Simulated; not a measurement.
**The perfect armchair BP nanoribbon (N = 4, H edges)**

Aim: is the armchair BP nanoribbon (N = 4, H edges) a metal or a semiconductor?

Method: DFT PBE, plane waves, PAW; relaxation of a wire's period, in the first sound run; inputs show where later runs differ.

**1. The structure**

The cell holds 12 atoms: 4 B, 4 P and 4 H. Its edges and angles: a = 14.223 Å, b = 7.000 Å, c = 5.580 Å, α = 90.0°, β = 90.0°, γ = 90.0°. Vacuum lies along a and b. The structure's axis is c.

**2. Relaxing the period**

Band widths follow the bond lengths, so the wire is relaxed first. The atoms and the third cell vector are free; the box across stays fixed as vacuum. A Fermi-Dirac smearing is set since the result may be a metal. The pressure printed is a third of the stress's trace over the whole box, vacuum included; only the stress along the axis is relaxed.

File input.yaml:

```yaml
crystal:
  lattice:
    - [14.223, 0.0, 0.0]
    - [0.0, 7.0, 0.0]
    - [0.0, 0.0, 5.58]
  atoms:
    - { symbol: B, position: [0.330107225, 0.5, 0.0] }
    - { symbol: B, position: [0.556614607, 0.5, 0.0] }
    - { symbol: P, position: [0.330107225, 0.5, 0.333333333] }
    - { symbol: P, position: [0.556614607, 0.5, 0.333333333] }
    - { symbol: H, position: [0.739890742, 0.5, 0.396953405] }
    - { symbol: H, position: [0.246080292, 0.5, 0.456989247] }
    - { symbol: B, position: [0.443360916, 0.5, 0.5] }
    - { symbol: B, position: [0.669868299, 0.5, 0.5] }
    - { symbol: P, position: [0.443360916, 0.5, 0.833333333] }
    - { symbol: P, position: [0.669868299, 0.5, 0.833333333] }
    - { symbol: H, position: [0.260084781, 0.5, 0.896953405] }
    - { symbol: H, position: [0.753895231, 0.5, 0.956989247] }
kpoints:
  mp_grid: { grid: [1, 1, 15] }
scf:
  occupations: { method: fermi_dirac, width: 0.05 }
hamiltonian:
  xc: pbe
relax:
  cell: { fix: [a, b, alpha, beta, gamma] }
  max_steps: 60
```

The run is started by

```sh
> dft run input.yaml --threads 8 --pin off --max-ram 16384MiB --backend cpu --events-out ev --progress --plain --runs-dir out
```

Numbers of over 12 decimals in the logs are rounded to 6 here.

The log of the run:

```text
Engine: dft, x86_64-unknown-linux-gnu
Pseudopotentials: kind: paw
Pseudopotential: B, paw, valence charge 3, recommended cutoff 420 eV (normal), B.paw
Pseudopotential: P, paw, valence charge 5, recommended cutoff 420 eV (normal), P.paw
Pseudopotential: H, paw, valence charge 1, recommended cutoff 420 eV (normal), H.paw
Functional definition: PBE
  parameter kappa = 0.804
  parameter beta = 0.066725
  exchange = pbe_x(kappa = kappa, mu = beta*pi^2/3)
  correlation = pbe_c(beta = beta)
Crystal: 12 atoms, lattice volume = 555.550 Å³
Basis set: ecut = 420 eV, 10871 PW (Γ), exchange–correlation on 192×96×80 points (8 copies of the dense FFT grid, shifted against one another)
Bands: 30, of which v1, the nominal top of the filled ones, is band 18 counted from 1 (17 counted from 0)
Symmetry: 4 space group operations
Space group: Pmc21 (ITA 26), of the structure as read, at distance tolerance 8.2e-5 Å
k-points: 8 of 15 (time reversal used)
Non-local potential: B, projectors of the file, l = 0: 2, l = 1: 2, l = 2: 1
Non-local potential: P, projectors of the file, l = 0: 2, l = 1: 2, l = 2: 2
Non-local potential: H, projectors of the file, l = 0: 2, l = 1: 1
PAW form: soft (Blöchl's): semilocal exchange-correlation on the pseudo side does not see the compensation charge
PAW one-centre angular grid: B, 110 points (default); XC on 64 Gauss nodes
PAW one-centre angular grid: P, 110 points (default); XC on 64 Gauss nodes
PAW one-centre angular grid: H, 110 points (default); XC on 64 Gauss nodes
Initial density: superposition of atomic densities (neutral atoms: chi_scale 0, normalization atom), corrected by the library's trained network
Initial wavefunctions: pseudopotential atomic-orbital guess
Functional: x = pbe(κ = 0.804, μ = 0.219515), c = pbe(β = 0.066725)
SCF iter   1: F=—  HF=-3709.204382 eV  |F-HF|=—  |Δ(HF+E_count)|=         —  Δρ=1.54e-3  dr2=2.83e-2  ethr=1.77e-3  ⟨swp⟩=8.9  Hψ=1591  notcnv=0  defer=13
preconditioner: auto → Resta (q_TF=auto, 1.729 Å⁻¹)  ε∞=1.9  [insulator: Δε(μ)=1.730 eV  Ē_g=9.883 eV  σ=0.050 eV  W_gap=1.00  n_scr=50 (ndim 8)  ℏωp=9.5 eV  f_vac=0.605  D(μ)=0.00/eV (n_scr^D=0)  ε∞_Penn≈1.9  vacuum switching on, ρ_ref=7.1e-3 e/Å³]
SCF iter   2: F=—  HF=-3709.213098 eV  |F-HF|=—  |Δ(HF+E_count)|=   8.72e-3  Δρ=7.51e-4  dr2=5.14e-3  ethr=7.85e-5  ⟨swp⟩=3.5  Hψ=480  notcnv=0  defer=34
SCF iter   3: F=—  HF=-3709.216337 eV  |F-HF|=—  |Δ(HF+E_count)|=   3.24e-3  Δρ=3.35e-4  dr2=1.37e-3  ethr=1.43e-5  ⟨swp⟩=2.6  Hψ=390  notcnv=0  defer=34
SCF iter   4: F=—  HF=-3709.217575 eV  |F-HF|=—  |Δ(HF+E_count)|=   1.24e-3  Δρ=9.99e-5  dr2=1.29e-4  ethr=3.82e-6  ⟨swp⟩=3.4  Hψ=417  notcnv=0  defer=34
SCF iter   5: F=—  HF=-3709.217567 eV  |F-HF|=—  |Δ(HF+E_count)|=   7.78e-6  Δρ=3.55e-5  dr2=1.09e-5  ethr=3.58e-7  ⟨swp⟩=2.2  Hψ=335  notcnv=0  defer=34
SCF iter   6: F=—  HF=-3709.217560 eV  |F-HF|=—  |Δ(HF+E_count)|=   7.03e-6  Δρ=1.03e-5  dr2=6.62e-7  ethr=3.04e-8  ⟨swp⟩=2.1  Hψ=360  notcnv=0  defer=34
SCF iter   7: F=-3709.217562 eV  HF=-3709.217561 eV  |F-HF|=2.67e-7  |Δ(HF+E_count)|=   1.63e-6  Δρ=3.27e-6  dr2=5.37e-8  ethr=2.78e-10  ⟨swp⟩=6.0  Hψ=889  notcnv=0
SCF 1 converged in 7 iterations: F = -3709.217562 eV  dr2 = 5.37e-8
  greatest PAW one-centre occupation: 0.775 electrons in one spin orbital (limit 2), on the P atom at site 8 (counted from 0), in its partial waves of l = 0
relax step   1: F+E_penalty+E_count = -3709.21756168 eV  Δ(F+E_penalty+E_count) = +0.000e0 eV  max|allowed force component| = 1.378e0 eV/Å  Δτ_max = 0.0000 Å  P = +0.067 GPa  Ω = 555.550 Å³  fix = [a, b, alpha, beta, gamma]  reactions: a +0.278, b +0.259 GPa  (7 SCF iters, dr2 threshold 1.00e-7 eV, accepted)
Crystal: 12 atoms, lattice volume = 558.580 Å³
Basis set: ecut = 420 eV, 10951 PW (Γ), exchange–correlation on 192×96×80 points (8 copies of the dense FFT grid, shifted against one another)
Initial density: handed on by an earlier stage of this run
Initial wavefunctions: those handed on with the density
iter 1 solved again at ethr=1.15e-4 eV; its pass at ethr=3.10e-3 eV (dr2=4.14e-2 eV) is discarded
SCF iter   1: F=—  HF=-3709.378479 eV  |F-HF|=—  |Δ(HF+E_count)|=         —  Δρ=3.72e-3  dr2=4.14e-2  ethr=1.15e-4  ⟨swp⟩=4.8  Hψ=1526  notcnv=0
preconditioner: auto → Resta (q_TF=auto, 1.728 Å⁻¹)  ε∞=1.9  [insulator: Δε(μ)=1.709 eV  Ē_g=9.911 eV  σ=0.050 eV  W_gap=1.00  n_scr=50 (ndim 8)  ℏωp=9.4 eV  f_vac=0.603  D(μ)=0.00/eV (n_scr^D=0)  ε∞_Penn≈1.9  vacuum switching on, ρ_ref=7.1e-3 e/Å³]
SCF iter   2: F=—  HF=-3709.371479 eV  |F-HF|=—  |Δ(HF+E_count)|=   7.00e-3  Δρ=1.73e-3  dr2=8.40e-3  ethr=1.15e-4  ⟨swp⟩=1.1  Hψ=241  notcnv=0
SCF iter   3: F=—  HF=-3709.370594 eV  |F-HF|=—  |Δ(HF+E_count)|=   8.85e-4  Δρ=2.09e-4  dr2=2.64e-4  ethr=2.33e-5  ⟨swp⟩=3.0  Hψ=402  notcnv=0
SCF iter   4: F=—  HF=-3709.370545 eV  |F-HF|=—  |Δ(HF+E_count)|=   4.92e-5  Δρ=6.96e-5  dr2=4.66e-5  ethr=7.34e-7  ⟨swp⟩=2.0  Hψ=335  notcnv=0
SCF iter   5: F=—  HF=-3709.370542 eV  |F-HF|=—  |Δ(HF+E_count)|=   2.92e-6  Δρ=2.02e-5  dr2=6.63e-6  ethr=1.29e-7  ⟨swp⟩=2.5  Hψ=372  notcnv=0
SCF iter   6: F=-3709.370541 eV  HF=-3709.370541 eV  |F-HF|=2.56e-8  |Δ(HF+E_count)|=   8.08e-7  Δρ=6.97e-6  dr2=3.50e-7  ethr=3.33e-9  ⟨swp⟩=6.0  Hψ=828  notcnv=0
SCF 2 converged in 6 iterations: F = -3709.370541 eV  dr2 = 3.50e-7
relax step   2: F+E_penalty+E_count = -3709.37054105 eV  Δ(F+E_penalty+E_count) = -1.530e-1 eV  max|allowed force component| = 5.713e-1 eV/Å  Δτ_max = 0.0633 Å  P = +0.015 GPa  Ω = 558.580 Å³  energy of the carried Pulay correction = -6.669e-4 eV  fix = [a, b, alpha, beta, gamma]  reactions: a +0.181, b +0.252 GPa  (6 SCF iters, dr2 threshold 1.20e-6 eV, accepted)
Crystal: 12 atoms, lattice volume = 557.851 Å³
Basis set: ecut = 420 eV, 10927 PW (Γ), exchange–correlation on 192×96×80 points (8 copies of the dense FFT grid, shifted against one another)
iter 1 solved again at ethr=3.13e-5 eV; its pass at ethr=3.10e-3 eV (dr2=1.13e-2 eV) is discarded
SCF iter   1: F=—  HF=-3709.396295 eV  |F-HF|=—  |Δ(HF+E_count)|=         —  Δρ=1.75e-3  dr2=1.34e-2  ethr=3.13e-5  ⟨swp⟩=3.8  Hψ=1389  notcnv=0
preconditioner: auto → Resta (q_TF=auto, 1.728 Å⁻¹)  ε∞=1.9  [insulator: Δε(μ)=1.713 eV  Ē_g=9.930 eV  σ=0.050 eV  W_gap=1.00  n_scr=50 (ndim 8)  ℏωp=9.4 eV  f_vac=0.602  D(μ)=0.00/eV (n_scr^D=0)  ε∞_Penn≈1.9  vacuum switching on, ρ_ref=7.2e-3 e/Å³]
SCF iter   2: F=—  HF=-3709.393208 eV  |F-HF|=—  |Δ(HF+E_count)|=   3.09e-3  Δρ=7.21e-4  dr2=1.52e-3  ethr=3.13e-5  ⟨swp⟩=2.6  Hψ=363  notcnv=0
SCF iter   3: F=—  HF=-3709.393043 eV  |F-HF|=—  |Δ(HF+E_count)|=   1.65e-4  Δρ=2.43e-4  dr2=2.35e-4  ethr=4.23e-6  ⟨swp⟩=2.5  Hψ=333  notcnv=0
SCF iter   4: F=—  HF=-3709.393002 eV  |F-HF|=—  |Δ(HF+E_count)|=   4.07e-5  Δρ=5.64e-5  dr2=2.48e-5  ethr=6.54e-7  ⟨swp⟩=2.5  Hψ=379  notcnv=0
SCF iter   5: F=—  HF=-3709.393000 eV  |F-HF|=—  |Δ(HF+E_count)|=   2.22e-6  Δρ=1.75e-5  dr2=1.96e-6  ethr=6.89e-8  ⟨swp⟩=2.9  Hψ=388  notcnv=0
SCF iter   6: F=-3709.393000 eV  HF=-3709.393000 eV  |F-HF|=6.64e-8  |Δ(HF+E_count)|=   2.20e-7  Δρ=5.63e-6  dr2=2.70e-7  ethr=3.33e-9  ⟨swp⟩=5.4  Hψ=770  notcnv=0
SCF 3 converged in 6 iterations: F = -3709.393000 eV  dr2 = 2.70e-7
relax step   3: F+E_penalty+E_count = -3709.39299988 eV  Δ(F+E_penalty+E_count) = -2.246e-2 eV  max|allowed force component| = 2.721e-2 eV/Å  Δτ_max = 0.0281 Å  P = +0.077 GPa  Ω = 557.851 Å³  energy of the carried Pulay correction = -5.068e-4 eV  fix = [a, b, alpha, beta, gamma]  reactions: a -0.011, b +0.250 GPa  (6 SCF iters, dr2 threshold 1.20e-6 eV, accepted)
[...]
relax step   4: F+E_penalty+E_count = -3709.39317984 eV  Δ(F+E_penalty+E_count) = -1.800e-4 eV  max|allowed force component| = 5.846e-3 eV/Å  Δτ_max = 0.0047 Å  P = +0.085 GPa  Ω = 557.748 Å³  energy of the carried Pulay correction = -4.841e-4 eV  fix = [a, b, alpha, beta, gamma]  reactions: a +0.005, b +0.250 GPa  (5 SCF iters, dr2 threshold 4.63e-8 eV, accepted)
Initial wavefunctions: pseudopotential atomic-orbital guess (no wavefunctions were taken with the density)
iter 1 solved again at ethr=9.79e-7 eV; its pass at ethr=3.10e-3 eV (dr2=3.53e-4 eV) is discarded
SCF iter   1: F=—  HF=-3709.393224 eV  |F-HF|=—  |Δ(HF+E_count)|=         —  Δρ=2.15e-5  dr2=8.96e-8  ethr=9.79e-7  ⟨swp⟩=5.1  Hψ=2409  notcnv=0
eigensolver tolerance schedule: the retry pair's looser diagonalisation over-reported the residual by 3933.56 of it (diagonalisation noise at an unbounded share of the residual, at the tolerance the schedule requests for it); recorded, not acted on — ethr = c·dr2/N_el stays at c = 1.0e-1
preconditioner: auto → Resta (q_TF=auto, 1.728 Å⁻¹)  ε∞=1.9  [insulator: Δε(μ)=1.712 eV  Ē_g=9.929 eV  σ=0.050 eV  W_gap=1.00  n_scr=50 (ndim 8)  ℏωp=9.4 eV  f_vac=0.601  D(μ)=0.00/eV (n_scr^D=0)  ε∞_Penn≈1.9  vacuum switching on, ρ_ref=7.2e-3 e/Å³]
SCF iter   2: F=—  HF=-3709.393492 eV  |F-HF|=—  |Δ(HF+E_count)|=   2.67e-4  Δρ=1.08e-5  dr2=2.25e-8  ethr=2.49e-10  ⟨swp⟩=3.4  Hψ=506  notcnv=0
SCF iter   3: F=—  HF=-3709.393646 eV  |F-HF|=—  |Δ(HF+E_count)|=   1.54e-4  Δρ=1.21e-6  dr2=4.54e-9  ethr=6.24e-11  ⟨swp⟩=3.0  Hψ=437  notcnv=0
SCF iter   4: F=—  HF=-3709.393648 eV  |F-HF|=—  |Δ(HF+E_count)|=   2.38e-6  Δρ=1.94e-7  dr2=3.15e-10  ethr=1.26e-11  ⟨swp⟩=2.2  Hψ=386  notcnv=0
SCF iter   5: F=-3709.393648 eV  HF=-3709.393648 eV  |F-HF|=7.02e-9  |Δ(HF+E_count)|=   1.07e-7  Δρ=8.38e-8  dr2=7.54e-11  ethr=1.00e-12  ⟨swp⟩=6.0  Hψ=895  notcnv=0
SCF 5 converged in 5 iterations: F = -3709.393648 eV  dr2 = 7.54e-11
relax step   5: F+E_penalty+E_count = -3709.39364819 eV  Δ(F+E_penalty+E_count) = -4.684e-4 eV  max|allowed force component| = 5.842e-3 eV/Å  Δτ_max = 0.0000 Å  P = +0.085 GPa  Ω = 557.748 Å³  fix = [a, b, alpha, beta, gamma]  reactions: a +0.004, b +0.248 GPa  stress off target by 4.10e-3 GPa on what of the cell is left free  SCF on the basis re-selected at this cell (its energy is not comparable with the rows above)  (5 SCF iters)
basis re-selected at this cell: Δ(F+E_penalty+E_count) = -4.684e-4 eV, ΔP = +0.000 GPa vs the last step (what re-selecting the basis moved, of the pressure what is left beyond the Pulay correction that the steps carried, after the strain that the cell walked since its last selection, with what the two solves' SCF thresholds leave and, on support functions, any second-order correction that the steps lacked; it is no m [...]
SCF converged after 5 iterations
Free energy (F): -3709.393648 eV
Harris-Foulkes:  -3709.393648 eV  (|F-HF|=7.02e-9)
Internal energy: -3709.393648 eV  (E = F + TS)
E sigma→0 (E₀):  -3709.393648 eV
Entropy (-TS):   -0.000000 eV (-0.000 meV/atom)
Fermi energy:    -1.873749 eV
--- Per-component energies (eV) ---
  E_band       = -296.512117
  E_kinetic    = 526.150442
  E_local      = -3635.218359  (includes V_loc(G=0)·N_el)
  E_nonlocal   = 190.821805
  E_hartree    = 1550.744324
  E_xc         = -406.385407
  E_vxc        = -435.687867  (∫ρ·V_xc dr)
  E_paw        = -2594.619541  (= ΣΔE_a)
  E_vpaw       = -44.061799  (= ΣTr[D̂ρ^β])
  E_aug_tail   = -0.005030  (compensation charges beyond the density's cutoff)
  E_ewald      = 659.118119
  E_smearing   = -0.000000  (= −TS)
  E_closure    = 0.000000  (closes the sum)
  Σ components = -3709.393648   (vs F -3709.393648, Δ=0.00e0)
--- Forces (eV/Å), atoms counted from 1 ---
  atom   1  B     -0.00180545     0.00000000    -0.00482953
  atom   2  B     -0.00557771     0.00000000    -0.00121312
  atom   3  P     -0.00584162     0.00000000    -0.00201129
  atom   4  P      0.00342246     0.00000000     0.00413627
  atom   5  H      0.00065957     0.00000000     0.00246078
  atom   6  H      0.00307419     0.00000000     0.00145493
  atom   7  B      0.00557771     0.00000000    -0.00121312
  atom   8  B      0.00180545     0.00000000    -0.00482953
  atom   9  P     -0.00342246     0.00000000     0.00413627
  atom  10  P      0.00584162     0.00000000    -0.00201129
  atom  11  H     -0.00065957     0.00000000     0.00246078
  atom  12  H     -0.00307419     0.00000000     0.00145493
  max |Σ_I F_I| component: 3.89e-6 eV/Å
--- Stress (GPa, compression-positive) ---
        0.004260       0.000000       0.000000
        0.000000       0.248075       0.000000
        0.000000       0.000000       0.004096
  P = ⅓ Tr σ = 0.0855 GPa (0.855 kbar)
--- Relaxed structure (4 steps of the walk, 4 accepted, 1 SCFs on fresh bases) ---
  F+E_penalty+E_count = -3709.39364819 eV   max|allowed force component| = 5.842e-3 eV/Å   (the final SCF, on the basis selected at the relaxed cell)
  cell:  # Å, volume = 557.7482 Å³
    - [14.223, 0.0, 0.0]
    - [0.0, 7.0, 0.0]
    - [0.0, 0.0, 5.602075]
  atoms:
    - { symbol: B, position: [0.330135, 0.5, 0.00211285] }
    - { symbol: B, position: [0.555728, 0.5, 0.00394059] }
    - { symbol: P, position: [0.335195, 0.5, 0.325409] }
    - { symbol: P, position: [0.556922, 0.5, 0.337010] }
    - { symbol: H, position: [0.743712, 0.5, 0.400337] }
    - { symbol: H, position: [0.249479, 0.5, 0.451800] }
    - { symbol: B, position: [0.444248, 0.5, 0.503941] }
    - { symbol: B, position: [0.669840, 0.5, 0.502113] }
    - { symbol: P, position: [0.443053, 0.5, 0.837010] }
    - { symbol: P, position: [0.664780, 0.5, 0.825409] }
    - { symbol: H, position: [0.256263, 0.5, 0.900337] }
    - { symbol: H, position: [0.750497, 0.5, 0.951800] }
```

It took 8.3 s on 8 threads of AMD EPYC 9R14 (Zen 4), shared host; peak memory 1.1 GiB; 48 s of CPU time.

The steps of the relaxation:

```
step  energy less that of the first step (eV)  largest force component (eV/Å)  pressure (GPa)  volume (Å³)
   1                                   0.0000                          1.3782            0.07       555.55
   2                                  -0.1530                          0.5713            0.01       558.58
   3                                  -0.1754                          0.0272            0.08       557.85
   4                                  -0.1756                          0.0058            0.09       557.75
  5*                                  -0.1761                          0.0058            0.09       557.75
```

Relaxation steps marked * repeat the geometry before them on a plane-wave basis chosen anew for their cell, so energy and pressure can jump there.

Forces are held to the 4 operations that the run works with; a distortion that breaks them can't arise in this run.

```
cell as run  before  after  change
      c (Å)   5.580  5.602  +0.4 %
```

The atoms that moved most (Å, along periodic axes as changes of fractional coordinates times the final cell, across vacuum about the mean position):

```
atom      dx     dy      dz  length
 P10  -0.072  0.000  -0.044   0.085
  P3   0.072  0.000  -0.044   0.085
  H5   0.054  0.000   0.019   0.058
 H11  -0.054  0.000   0.019   0.058
  H6   0.048  0.000  -0.029   0.056
 H12  -0.048  0.000  -0.029   0.056
  B7   0.013  0.000   0.022   0.025
  B2  -0.013  0.000   0.022   0.025
```

This step gave:

- cell length along the wire: 5.602 Å

The cell's length comes to 5.602 Å with spin left out.

(Part 1 of 4 ends here.)

[Logs are printed without paths, hosts, clocks, repeated set-up lines and the standing remarks that a program may print on its own settings, such as how far it seeks lower states.]

[Hosts, paths, dates, database ids (printed as entryN), source tags and the programs' standing remarks are cut or masked in the printed files.]
